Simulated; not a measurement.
Computed with an electronic-structure code, DFT PBE, scalar-relativistic, plane waves, PAW. Settings: cutoff 420 eV, Γ-centred meshes spaced at most about 0.3 Å⁻¹, and about 0.25 Å⁻¹ or finer for metals (2π included), Gaussian smearing. No spin polarisation.

These are static total energies at zero pressure.

Two forms of Hg₂S were relaxed alike.

A.

Space group P6_3/mmc (No. 194). a = 3.920 Å, b = 3.920 Å, c = 10.652 Å, α = 90.00°, β = 90.00°, γ = 120.00°
| atom | site | symmetry | x | y | z |
| --- | --- | --- | --- | --- | --- |
| Hg | 4f | 3m. | 0.3333 | 0.6667 | 0.4078 |
| S | 2b | -6m2 | 0.0000 | 0.0000 | 0.2500 |

B.

Space group I4/mmm (No. 139). a = 5.289 Å, b = 5.289 Å, c = 7.361 Å, α = 90.00°, β = 90.00°, γ = 90.00°
```tsv
atom	site	symmetry	x	y	z
Hg	4e	4mm	0.0000	0.0000	0.6759
S	2a	4/mmm	0.0000	0.0000	0.0000
```

Question: Which form is favoured at zero pressure, and by what margin per atom?

Answer: A is lower, by 125 meV/atom. A has space group P6_3/mmc (No. 194), 23.6 Å³/atom and no gap on its mesh; B has space group I4/mmm (No. 139), 34.3 Å³/atom and a gap of 0.09 eV. Counting S atoms around Hg (those within 1.25 times the shortest such distance or 1.15 times the sum of covalent radii; the shortest distance is added where it is long for a bond), A has Hg 3 from 2.8 Å and B has Hg 1. Even the lower one lies +0.06 eV/atom against the reference forms of the elements (uncorrected), so neither is stable at this level. In A, Hg is surrounded by 3 S at 2.82 Å, 3 Hg at 3.00 Å and 1 Hg at 3.36 Å; S is surrounded by 6 Hg at 2.82 Å. In B, Hg is surrounded by 1 S at 2.39 Å and 1 Hg at 2.59 Å; S has 2 Hg at 2.39 Å. Both come from invented guesses.

No dispersion correction is applied, so the spacing and binding between layers, chains or molecules are poorly described (I4/mmm), and this can change margins and order among such cells. These runs have no spin–orbit coupling, which can matter for Hg. Kohn–Sham gaps at this level usually fall short of measured ones. The missing spin–orbit coupling can work the other way here. Cells relaxed within their symmetry can be saddle points.
